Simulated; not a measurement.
Input file of a DFT run on LuP with the program:

```yaml
crystal:
  lattice:
    - [0.0, 3.1506592039, 3.1506592039]
    - [3.1506592039, 0.0, 3.1506592039]
    - [3.1506592039, 3.1506592039, 0.0]
  atoms:
    - { symbol: Lu, position: [0.0, 0.0, 0.0] }
    - { symbol: P, position: [0.25, 0.25, 0.25] }
basis:
  ecutwfc: 420
  ecutrho_ratio: 4
kpoints:
  mp_grid: { grid: [10, 10, 10] }
hamiltonian:
  xc: pbe
scf:
  occupations: { method: gaussian, width: 0.05 }
output:
  forces: true
  stress: true
  eigenvalues: true
```

Launched as:
```sh
dft run input.yaml --threads 2 --pin off --max-ram 2662MiB --backend cpu --events-out ev --progress --plain --runs-dir out
```

This is a trial structure: such lanthanide and actinide compounds mostly take the rock-salt structure.

Output, machine lines left out:

```
Pseudopotentials: kind: paw
Pseudopotential: Lu, paw, valence charge 25, recommended cutoff 420 eV (normal), Lu.paw
Pseudopotential: P, paw, valence charge 5, recommended cutoff 420 eV (normal), P.paw
Crystal: 2 atoms, lattice volume = 62.551 Å³
Basis set: ecut = 420 eV, 1243 PW (Γ), exchange–correlation on 60×60×60 points (8 copies of the dense FFT grid, shifted against one another)
Bands: 19, of which v1, the nominal top of the filled ones, is band 15 counted from 1 (14 counted from 0)
Symmetry: 24 space group operations
Space group: F-43m (ITA 216), of the structure as read, at distance tolerance 4.0e-5 Å
k-points: 47 of 1000 (time reversal used)
Initial density: superposition of atomic densities (neutral atoms: chi_scale 0, normalization atom), corrected by the library's trained network
Initial wavefunctions: pseudopotential atomic-orbital guess
Functional: x = pbe(κ = 0.804, μ = 0.21951), c = pbe(β = 0.06672)
```

```
SCF iter   1: F=—  HF=-15490.143958 eV  |F-HF|=—  |Δ(HF+E_count)|=         —  Δρ=1.65e-3  dr2=1.52e-3  ethr=1.77e-3  ⟨swp⟩=5.8  Hψ=5248  notcnv=0
SCF iter   2: F=—  HF=-15490.144002 eV  |F-HF|=—  |Δ(HF+E_count)|=   4.47e-5  Δρ=8.41e-4  dr2=3.31e-4  ethr=5.07e-6  ⟨swp⟩=3.0  Hψ=2827  notcnv=0
SCF iter   3: F=—  HF=-15490.144299 eV  |F-HF|=—  |Δ(HF+E_count)|=   2.97e-4  Δρ=4.53e-4  dr2=1.20e-4  ethr=1.10e-6  ⟨swp⟩=3.4  Hψ=2141  notcnv=0
SCF iter   4: F=—  HF=-15490.144350 eV  |F-HF|=—  |Δ(HF+E_count)|=   5.13e-5  Δρ=1.07e-4  dr2=7.54e-6  ethr=4.00e-7  ⟨swp⟩=2.8  Hψ=1946  notcnv=0
SCF iter   5: F=—  HF=-15490.144363 eV  |F-HF|=—  |Δ(HF+E_count)|=   1.28e-5  Δρ=3.20e-5  dr2=7.20e-7  ethr=2.51e-8  ⟨swp⟩=2.4  Hψ=1671  notcnv=0
SCF iter   6: F=-15490.144364 eV  HF=-15490.144364 eV  |F-HF|=1.32e-9  |Δ(HF+E_count)|=   1.27e-6  Δρ=6.23e-6  dr2=2.88e-8  ethr=3.33e-10  ⟨swp⟩=7.8  Hψ=6725  notcnv=0
```

```
SCF 1 converged in 6 iterations: F = -15490.144364 eV  dr2 = 2.88e-8
SCF converged after 6 iterations
Free energy (F): -15490.144364 eV
E sigma→0 (E₀):  -15490.144364 eV
Fermi energy:    7.202646 eV
--- Per-component energies (eV) ---
  E_band       = -153.702771
  E_kinetic    = 484.669130
  E_local      = -8181.323530  (includes V_loc(G=0)·N_el)
  E_nonlocal   = 610.573960
  E_hartree    = 3451.763084
  E_xc         = -278.549729
  E_vxc        = -317.406308  (∫ρ·V_xc dr)
  E_paw        = -7943.105236  (= ΣΔE_a)
  E_vpaw       = 346.251200  (= ΣTr[D̂ρ^β])
  E_aug_tail   = 0.000040  (compensation charges beyond the density's cutoff)
  E_ewald      = -3634.172084
  E_smearing   =  0.000000  (= −TS)
--- Forces (eV/Å), atoms counted from 1 ---
  atom   1  Lu     0.00000000     0.00000000     0.00000000
  atom   2  P      0.00000000     0.00000000     0.00000000
--- Stress (GPa, compression-positive) ---
       -3.518285       0.000000       0.000000
        0.000000      -3.518285       0.000000
        0.000000       0.000000      -3.518285
  P = ⅓ Tr σ = -3.5183 GPa (-35.183 kbar)
```

In short (PBE): pressure -3.5 GPa, gap on the mesh 1.78 eV.

Run time: 4.1 s on 2 threads of Arm Neoverse V1, with other jobs on the host, peak memory 0.37 GiB.

Total energies depend on the potentials used, so only differences within one code and one set of settings carry meaning.

Semilocal functionals underestimate band gaps, commonly by a third or more. Spin–orbit coupling, which matters for such heavy elements, is left out.
